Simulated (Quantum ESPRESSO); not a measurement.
# MoS2 in Quantum ESPRESSO: phonons with PBE

Aim: the phonons of MoS2 with PBE.

Everything below comes from runs of Quantum ESPRESSO 7.5. Logs are shortened: lines on timing, memory, paths and dates and some standing lists are left out, and cuts for length are marked.

## (1) The structure

The cell holds a slab with vacuum, 3 atoms: a = 3.160 Å, b = 3.160 Å, c = 20.000 Å, α = 90.00°, β = 90.00°, γ = 120.00°.

## (2) Phonons, PBE

File pw.in:

```
&CONTROL
  calculation = 'scf'
  prefix = 'pwscf'
  outdir = './tmp'
  pseudo_dir = './pseudo'
  tprnfor = .true.
  tstress = .true.
  disk_io = 'low'
/
&SYSTEM
  ibrav = 0
  celldm(1) = 8
  nat = 3
  ntyp = 2
  ecutwfc = 60
  ecutrho = 440
  nbnd = 20
  occupations = 'smearing'
  smearing = 'gaussian'
  degauss = 0.00499791
/
&ELECTRONS
  conv_thr = 6d-10
  electron_maxstep = 120
  mixing_beta = 0.5
/
ATOMIC_SPECIES
Mo    95.9500 Mo_ONCV_PBE-1.0.oncvpsp.upf
S     32.0600 s_pbe_v1.4.uspp.F.UPF
CELL_PARAMETERS alat
  0.7464418192272   0.0000000000000   0.0000000000000
 -0.3732209096136   0.6464375778978   0.0000000000000
  0.0000000000000   0.0000000000000   4.7243153115644
ATOMIC_POSITIONS crystal
Mo     0.3333333333    0.6666666667    0.5000000000
S      0.6666666667    0.3333333333    0.5782500000
S      0.6666666667    0.3333333333    0.4217500000
K_POINTS automatic
12 12 1 0 0 0
```

File relax.in:

```
&CONTROL
  calculation = 'relax'
  prefix = 'pwscf'
  outdir = './tmp'
  pseudo_dir = './pseudo'
  tprnfor = .true.
  tstress = .true.
  disk_io = 'low'
  nstep = 40
  forc_conv_thr = 0.0001
  etot_conv_thr = 1d-06
/
&SYSTEM
  ibrav = 0
  celldm(1) = 8
  nat = 3
  ntyp = 2
  ecutwfc = 60
  ecutrho = 440
  nbnd = 20
  occupations = 'smearing'
  smearing = 'gaussian'
  degauss = 0.00499791
/
&ELECTRONS
  conv_thr = 6d-10
  electron_maxstep = 120
  mixing_beta = 0.5
/
&IONS
  ion_dynamics = 'bfgs'
/
ATOMIC_SPECIES
Mo    95.9500 Mo_ONCV_PBE-1.0.oncvpsp.upf
S     32.0600 s_pbe_v1.4.uspp.F.UPF
CELL_PARAMETERS alat
  0.7464418192272   0.0000000000000   0.0000000000000
 -0.3732209096136   0.6464375778978   0.0000000000000
  0.0000000000000   0.0000000000000   4.7243153115644
ATOMIC_POSITIONS crystal
Mo     0.3333333333    0.6666666667    0.5000000000
S      0.6666666667    0.3333333333    0.5782500000
S      0.6666666667    0.3333333333    0.4217500000
K_POINTS automatic
12 12 1 0 0 0
```

File scf2.in:

```
&CONTROL
  calculation = 'scf'
  prefix = 'pwscf'
  outdir = './tmp'
  pseudo_dir = './pseudo'
  tprnfor = .true.
  tstress = .true.
  disk_io = 'low'
/
&SYSTEM
  ibrav = 0
  celldm(1) = 8
  nat = 3
  ntyp = 2
  ecutwfc = 60
  ecutrho = 440
  nbnd = 20
  occupations = 'fixed'
/
&ELECTRONS
  conv_thr = 1d-13
  electron_maxstep = 120
  mixing_beta = 0.5
  startingpot = 'file'
  startingwfc = 'file'
/
ATOMIC_SPECIES
Mo    95.9500 Mo_ONCV_PBE-1.0.oncvpsp.upf
S     32.0600 s_pbe_v1.4.uspp.F.UPF
CELL_PARAMETERS alat
  0.7464418192328   0.0000000000000   0.0000000000000
 -0.3732209096164   0.6464375779027   0.0000000000000
  0.0000000000000   0.0000000000000   4.7243153115644
ATOMIC_POSITIONS crystal
Mo     0.3333333333    0.6666666667    0.5000000000
S      0.6666666666    0.3333333334    0.5785436653
S      0.6666666666    0.3333333334    0.4214563347
K_POINTS automatic
12 12 1 0 0 0
```

File ph.in:

```
phonons of MoS2
&INPUTPH
  prefix = 'pwscf'
  outdir = './tmp'
  tr2_ph = 1d-18
  fildyn = 'dyn'
  niter_ph = 90
  alpha_mix(1) = 0.7
  epsil = .true.
/
0.0000000000 0.0000000000 0.0000000000
```

File dynmat.in:

```
&INPUT
  fildyn = 'dyn'
  asr = 'crystal'
  lperm = .true.
  filout = 'dynmat.disp'
  fileig = 'dynmat.eig'
/
```

File dynmat_lo.in:

```
&INPUT
  fildyn = 'dyn'
  asr = 'crystal'
  filout = 'dynmat_lo.disp'
  fileig = 'dynmat_lo.eig'
  q(1) = 0
  q(2) = 0
  q(3) = 1
/
```

Potentials or basis: SSSP 1.3 efficiency PBE.

The run is started by

```console
OMP_NUM_THREADS=1 mpirun -n 4 pw.x -nk 2 -in pw.in > pw.out
OMP_NUM_THREADS=1 mpirun -n 4 pw.x -nk 2 -in relax.in > relax.out
OMP_NUM_THREADS=1 mpirun -n 4 pw.x -nk 2 -in scf2.in > scf2.out
OMP_NUM_THREADS=1 mpirun -n 4 ph.x -nk 2 -in ph.in > ph.out
OMP_NUM_THREADS=1 mpirun -n 1 dynmat.x -in dynmat.in > dynmat.out
OMP_NUM_THREADS=1 mpirun -n 1 dynmat.x -in dynmat_lo.in > dynmat_lo.out
```

pw.out:

```text
This program is part of the open-source Quantum ESPRESSO suite
     for quantum simulation of materials; please cite
[... 6 lines left out ...]
     using ibrav=0 with symmetry is DISCOURAGED, use correct ibrav instead

     K-points division:     npool     =       2
     Subspace diagonalization in iterative solution of the eigenvalue problem:
     a serial algorithm will be used

     --------------------
     sticks:   dense  smooth     PW     G-vecs:    dense   smooth      PW
     Min         534     291     84                90888    36573    5857
     Max         535     292     85                90925    36604    5860
     Sum        1069     583    169               181813    73177   11717

     Using Slab Decomposition

     bravais-lattice index     =            0
     lattice parameter (alat)  =       8.0000  a.u.
     unit-cell volume          =    1167.1627 (a.u.)^3
     number of atoms/cell      =            3
     number of atomic types    =            2
     number of electrons       =        26.00
     number of Kohn-Sham states=           20
     kinetic-energy cutoff     =      60.0000  Ry
     charge density cutoff     =     440.0000  Ry
     scf convergence threshold =      6.0E-10
     mixing beta               =       0.5000
     number of iterations used =            8  plain     mixing
     Exchange-correlation=  SLA  PW   PBX  PBC
                           (   1   4   3   4   0   0   0)

     celldm(1)=   8.000000  celldm(2)=   0.000000  celldm(3)=   0.000000
     celldm(4)=   0.000000  celldm(5)=   0.000000  celldm(6)=   0.000000

     crystal axes: (cart. coord. in units of alat)
               a(1) = (   0.746442   0.000000   0.000000 )
               a(2) = (  -0.373221   0.646438   0.000000 )
               a(3) = (   0.000000   0.000000   4.724315 )

     reciprocal axes: (cart. coord. in units 2 pi/alat)
               b(1) = (  1.339689  0.773470 -0.000000 )
               b(2) = (  0.000000  1.546940  0.000000 )
               b(3) = (  0.000000 -0.000000  0.211671 )

     PseudoPot. # 1 for Mo read from file:
     Mo_ONCV_PBE-1.0.oncvpsp.upf
     Pseudo is Norm-conserving, Zval = 14.0
     Generated using ONCVPSP code by D. R. Hamann
     Using radial grid of 1526 points,  6 beta functions with:
                l(1) =   0
                l(2) =   0
                l(3) =   1
                l(4) =   1
                l(5) =   2
                l(6) =   2

     PseudoPot. # 2 for S  read from file:
     s_pbe_v1.4.uspp.F.UPF
     Pseudo is Ultrasoft + core correction, Zval =  6.0
     Generated by new atomic code, or converted to UPF format
     Using radial grid of  907 points,  6 beta functions with:
                l(1) =   0
                l(2) =   0
                l(3) =   1
                l(4) =   1
                l(5) =   2
                l(6) =   2
     Q(r) pseudized with  8 coefficients,  rinner =    1.300   1.300   1.300
                                                       1.300   1.300

     atomic species   valence    mass     pseudopotential
     Mo               14.00    95.95000     Mo( 1.00)
     S                 6.00    32.06000     S ( 1.00)

     12 Sym. Ops. (no inversion) found

   Cartesian axes

     site n.     atom                  positions (alat units)
         1        Mo     tau(   1) = (  -0.0000000   0.4309584   2.3621577  )
         2        S      tau(   2) = (   0.3732209   0.2154792   2.7318353  )
         3        S      tau(   3) = (   0.3732209   0.2154792   1.9924800  )

     number of k points=    19  Gaussian smearing, width (Ry)=  0.0050
                       cart. coord. in units 2pi/alat
        k(    1) = (   0.0000000   0.0000000   0.0000000), wk =   0.0138889
        k(    2) = (   0.0000000   0.1289116   0.0000000), wk =   0.0833333
        k(    3) = (   0.0000000   0.2578233   0.0000000), wk =   0.0833333
        k(    4) = (   0.0000000   0.3867349   0.0000000), wk =   0.0833333
        k(    5) = (   0.0000000   0.5156466   0.0000000), wk =   0.0833333
        k(    6) = (   0.0000000   0.6445582   0.0000000), wk =   0.0833333
[... 11 lines left out ...]
        k(   18) = (   0.3349223   0.7090141   0.0000000), wk =   0.1666667
        k(   19) = (   0.4465630   0.7734699   0.0000000), wk =   0.0277778

     Dense  grid:   181813 G-vectors     FFT dimensions: (  40,  40, 256)

     Smooth grid:    73177 G-vectors     FFT dimensions: (  30,  30, 192)

     Initial potential from superposition of free atoms

     starting charge      25.9989, renormalised to      26.0000

     negative rho (up, down):  4.505E-06 0.000E+00
     Starting wfcs are   18 randomized atomic wfcs +    2 random wfcs

     Self-consistent Calculation

     iteration #  1     ecut=    60.00 Ry     beta= 0.50
     Davidson diagonalization with overlap
     ethr =  1.00E-02,  avg # of iterations =  5.9

     Threshold (ethr) on eigenvalues was too large:
     Diagonalizing with lowered threshold

     Davidson diagonalization with overlap
     ethr =  4.36E-04,  avg # of iterations =  2.1

     negative rho (up, down):  1.432E-06 0.000E+00

     total energy              =    -185.50340703 Ry
     estimated scf accuracy    <       0.12077545 Ry

     iteration #  2     ecut=    60.00 Ry     beta= 0.50
     Davidson diagonalization with overlap
     ethr =  4.65E-04,  avg # of iterations =  6.5

     negative rho (up, down):  5.892E-06 0.000E+00

     total energy              =    -185.50378875 Ry
     estimated scf accuracy    <       0.15165472 Ry

     iteration #  3     ecut=    60.00 Ry     beta= 0.50
     Davidson diagonalization with overlap
     ethr =  4.65E-04,  avg # of iterations =  2.0

     negative rho (up, down):  5.176E-06 0.000E+00

     total energy              =    -185.53317745 Ry
     estimated scf accuracy    <       0.03298919 Ry

     iteration #  4     ecut=    60.00 Ry     beta= 0.50
     Davidson diagonalization with overlap
     ethr =  1.27E-04,  avg # of iterations =  1.2
[... 37 lines left out ...]
     negative rho (up, down):  6.417E-06 0.000E+00

     total energy              =    -185.53728487 Ry
     estimated scf accuracy    <       0.00000001 Ry

     iteration #  9     ecut=    60.00 Ry     beta= 0.50
     Davidson diagonalization with overlap
     ethr =  4.79E-11,  avg # of iterations =  2.4

     negative rho (up, down):  6.440E-06 0.000E+00

     total energy              =    -185.53728488 Ry
     estimated scf accuracy    <          1.6E-09 Ry

     iteration # 10     ecut=    60.00 Ry     beta= 0.50
     Davidson diagonalization with overlap
     ethr =  6.13E-12,  avg # of iterations =  2.2

     negative rho (up, down):  6.461E-06 0.000E+00

     End of self-consistent calculation

          k = 0.0000 0.0000 0.0000 (  9231 PWs)   bands (ev):

   -61.7400 -35.9028 -35.6740 -35.6740 -15.0604 -13.7476  -6.5784  -3.5000
    -3.5000  -2.7323  -2.3710  -2.3710  -0.9639   1.9253   1.9253   2.1627
     2.1627   4.4612   4.6825   5.2147

          k = 0.0000 0.1289 0.0000 (  9223 PWs)   bands (ev):

   -61.7373 -35.8974 -35.7016 -35.6803 -14.9550 -13.7042  -6.4581  -3.7332
    -3.3892  -3.1989  -2.5388  -2.0677  -1.0096   1.7871   1.8706   2.0441
     2.1070   4.6330   4.8202   5.4255

          k = 0.0000 0.2578 0.0000 (  9171 PWs)   bands (ev):

   -61.7298 -35.8826 -35.7761 -35.6973 -14.6551 -13.5808  -6.1563  -4.2671
    -3.8511  -3.0804  -2.9335  -1.9893  -1.2299   1.4093   1.7283   1.7696
     2.5210   5.0523   5.2216   5.8590

          k = 0.0000 0.3867 0.0000 (  9187 PWs)   bands (ev):

   -61.7195 -35.8766 -35.8623 -35.7204 -14.2108 -13.3994  -5.9420  -4.7197
    -4.5181  -3.3753  -2.6484  -2.2480  -1.6547   1.2701   1.5003   2.0530
     2.9444   5.6606   5.8482   6.4793

          k = 0.0000 0.5156 0.0000 (  9159 PWs)   bands (ev):

   -61.7092 -35.9755 -35.8419 -35.7434 -13.7112 -13.1996  -6.1921  -5.1358
    -4.8178  -3.7468  -2.5586  -2.2186  -1.8996   1.3635   1.4517   2.5421
     3.2479   6.3327   6.5518   6.9855

          k = 0.0000 0.6446 0.0000 (  9148 PWs)   bands (ev):

   -61.7016 -36.0470 -35.8270 -35.7602 -13.2941 -13.0387  -6.5751  -5.5884
    -4.9284  -3.9879  -2.7553  -1.9237  -1.7179   1.3768   1.7522   2.8986
     3.4110   5.7969   6.8713   7.0559

          k = 0.0000-0.7735 0.0000 (  9100 PWs)   bands (ev):

   -61.6988 -36.0730 -35.8215 -35.7663 -13.1264 -12.9761  -6.7394  -5.7560
    -5.0105  -4.0709  -2.8184  -1.8245  -1.5463   1.4144   1.9244   3.0114
     3.4601   5.2754   6.9728   7.3584

          k = 0.1116 0.1934 0.0000 (  9179 PWs)   bands (ev):

   -61.7322 -35.8873 -35.7512 -35.6933 -14.7522 -13.6207  -6.2432  -4.1096
    -3.6322  -3.1877  -2.9302  -1.8781  -1.1430   1.5155   1.6413   1.8331
     2.4451   4.9237   5.0906   5.7305

          k = 0.1116 0.3223 0.0000 (  9175 PWs)   bands (ev):

   -61.7233 -35.8697 -35.8351 -35.7170 -14.3792 -13.4672  -5.9531  -4.5870
    -4.1811  -3.4918  -2.8682  -1.9128  -1.4773   1.2051   1.6059   1.7154
     2.9106   5.4443   5.6109   6.2587

          k = 0.1116 0.4512 0.0000 (  9160 PWs)   bands (ev):

   -61.7129 -35.9305 -35.8494 -35.7443 -13.9035 -13.2733  -5.9805  -4.8391
    -4.7664  -3.8654  -2.6258  -2.2170  -1.7645   1.1477   1.5629   2.1135
     3.2695   6.1315   6.3178   6.9886

          k = 0.1116 0.5801 0.0000 (  9149 PWs)   bands (ev):

   -61.7040 -36.0119 -35.8317 -35.7680 -13.4366 -13.0872  -6.3305  -5.4388
    -4.8101  -4.0339  -2.5587  -2.5131  -1.6420   1.3078   1.6863   2.5953
     3.4065   6.3833   6.9906   7.0151

          k = 0.1116 0.7090 0.0000 (  9148 PWs)   bands (ev):
[... 25 lines left out ...]
   -61.6964 -36.0405 -35.8290 -35.8168 -13.0018 -12.8984  -6.3416  -6.0465
    -4.8848  -4.0651  -3.2555  -2.8232  -1.2107   1.3050   2.2062   2.6103
     3.5649   5.6649   8.2228   8.2756

          k = 0.3349 0.5801 0.0000 (  9135 PWs)   bands (ev):

   -61.6988 -35.9997 -35.8425 -35.8216 -13.1556 -12.9523  -6.0686  -5.8780
    -4.5144  -4.1772  -3.8349  -2.5580  -1.4159   1.3136   1.9914   2.2121
     3.7702   6.6506   7.4671   7.7619

          k = 0.3349 0.7090 0.0000 (  9133 PWs)   bands (ev):

   -61.6950 -36.0046 -35.8824 -35.8141 -12.9298 -12.8508  -6.2307  -5.9412
    -4.7481  -4.1257  -3.9738  -2.9008  -1.1024   1.0862   2.2460   2.4442
     3.9138   6.1432   7.3226   8.4003

          k = 0.4466 0.7735 0.0000 (  9144 PWs)   bands (ev):

   -61.6937 -35.9746 -35.9291 -35.8114 -12.8484 -12.8081  -6.3809  -5.5425
    -5.0126  -4.4649  -3.8110  -3.0945  -0.9105   0.8506   2.1432   2.6969
     4.0773   6.3704   6.6958   8.6995

     the Fermi energy is     0.4046 ev

!    total energy              =    -185.53728488 Ry
     estimated scf accuracy    <          7.1E-11 Ry
     smearing contrib. (-TS)   =      -0.00000000 Ry
     internal energy E=F+TS    =    -185.53728488 Ry

     The total energy is F=E-TS. E is the sum of the following terms:
     one-electron contribution =   -1133.06147268 Ry
     hartree contribution      =     566.56138415 Ry
     xc contribution           =     -32.59102386 Ry
     ewald contribution        =     413.55382751 Ry

     convergence has been achieved in  10 iterations

     negative rho (up, down):  6.461E-06 0.000E+00

     Forces acting on atoms (cartesian axes, Ry/au):

     atom    1 type  1   force =     0.00000000    0.00000000    0.00000000
     atom    2 type  2   force =     0.00000000    0.00000000    0.00430579
     atom    3 type  2   force =     0.00000000    0.00000000   -0.00430579

     Total force =     0.006089     Total SCF correction =     0.000012

     Computing stress (Cartesian axis) and pressure

     negative rho (up, down):  6.461E-06 0.000E+00
          total   stress  (Ry/bohr**3)                   (kbar)     P=        6.01
   0.00005060   0.00000000   0.00000000            7.44        0.00        0.00
   0.00000000   0.00005060   0.00000000            0.00        7.44        0.00
   0.00000000  -0.00000000   0.00002131            0.00       -0.00        3.13

=------------------------------------------------------------------------------=
   JOB DONE.
=------------------------------------------------------------------------------=
```

Wall time 20 min (4 MPI ranks of AMD EPYC 7R43 (Zen 3), shared host); peak memory 1 GiB.

Results:

```
Free energy                                             : -2524.3640 eV
Band gap on the k mesh                                  : 1.77 eV, direct
Electronic dielectric tensor (diagonal)                 : 5.30, 5.30, 1.34
Born charges (mean of the diagonal)                     : Mo -0.72; S +0.36 e
Highest phonon frequency at Γ, LO-TO splitting left out : 462 cm⁻¹
Static dielectric tensor (diagonal)                     : 5.36, 5.36, 1.34
```

The path:
```tsv
step	energy change (eV)	largest force (eV/Å)	pressure (GPa)
1	0.0000	0.1107	0.60
2	-0.0004	0.0674	0.53
3	-0.0006	0.0204	0.45
4	-0.0006	0.0001	0.42
5	-0.0006	0.0000	0.42
```

Final structure:
```
Mo S
1.0
     3.16000    0.00000    0.00000
    -1.58000    2.73664    0.00000
     0.00000    0.00000   20.00000
Mo S
1 2
Direct
  0.33333 0.66667 0.50000
  0.66667 0.33333 0.57854
  0.66667 0.33333 0.42146
```

Phonon frequencies in cm⁻¹ (negative: imaginary):
| q point | frequencies |
| --- | --- |
| (0.000, 0.000, 0.000) | -2 -2 4 279 279 377 377 398 462 |

Electronic dielectric tensor:
```
5.30 0.00 0.00
0.00 5.30 0.00
0.00 0.00 1.34
```

Born effective charge tensors (e):
atom 1, Mo
```
-1.04  0.00  0.00
 0.00 -1.04  0.00
 0.00  0.00 -0.09
```
atom 2, S
```
0.52 0.00 0.00
0.00 0.52 0.00
0.00 0.00 0.05
```
atom 3, S
```
0.52 0.00 0.00
0.00 0.52 0.00
0.00 0.00 0.05
```

Optical modes at Γ, degenerate ones joined, polar ones without the macroscopic field:
```
cm⁻¹  components  symmetry     active in  IR intensity, summed ((D/Å)²/amu)
 279           2       E''         Raman                               0.00
 377           2        E'  IR and Raman                               1.29
 398           1       A'1         Raman                               0.00
 462           1      A''2            IR                               0.01
```

Static dielectric tensor, electrons and zone-centre modes:
```
5.36 0.00 0.00
0.00 5.36 0.00
0.00 0.00 1.34
```

Caveat: the mesh is thin for the dielectric tensor, Born charges and intensities, which usually come out too large; on a mesh that holds Γ this program's dielectric tensor can be off by some percent beyond the error of the mesh.
